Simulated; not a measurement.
Cu Kα1 powder pattern (kinematic, no thermal factors).
```tsv
2θ (°)	relative intensity	assignment
17.06	26	1 0 0
24.21	3	1 1 0
29.77	96	1 1 1
34.51	100	2 0 0
38.74	14	2 1 0
42.61	1	2 1 1
49.61	73	2 2 0
52.84	7	3 0 0
58.93	44	3 1 1
61.83	25	2 2 2
64.66	3	3 2 0
72.78	12	4 0 0
75.40	4	4 1 0
80.56	19	3 3 1
83.10	33	4 2 0
85.64	3	4 2 1
```

The pattern is computed from a structure relaxed with DFT PBE, scalar-relativistic, plane waves, PAW. No spin polarisation. Its elements are Cd, Hf, Te.

Q: Give the structure.

A: Hf3CdTe.
Space group Pm-3m (No. 221). a = 5.194 Å, b = 5.194 Å, c = 5.194 Å, α = 90.00°, β = 90.00°, γ = 90.00°
| atom | site | symmetry | x | y | z |
| --- | --- | --- | --- | --- | --- |
| Hf | 3d | 4/mm.m | 0.5000 | 0.0000 | 0.0000 |
| Cd | 1a | m-3m | 0.0000 | 0.0000 | 0.0000 |
| Te | 1b | m-3m | 0.5000 | 0.5000 | 0.5000 |

A pattern alone doesn't exclude other cells with like lines; this is the one computed.

The structure comes from a generated guess; another structure or a mixture of phases may lie lower.

Wall times with 5 atoms in the input, where recorded: PBE cell relaxation, 30 s; PBE single point, 1.7 min. They ran on one thread of AMD EPYC 7B13 (Zen 3). Each time covers all that its run computed. The hosts were shared with other jobs. The program was a development build.
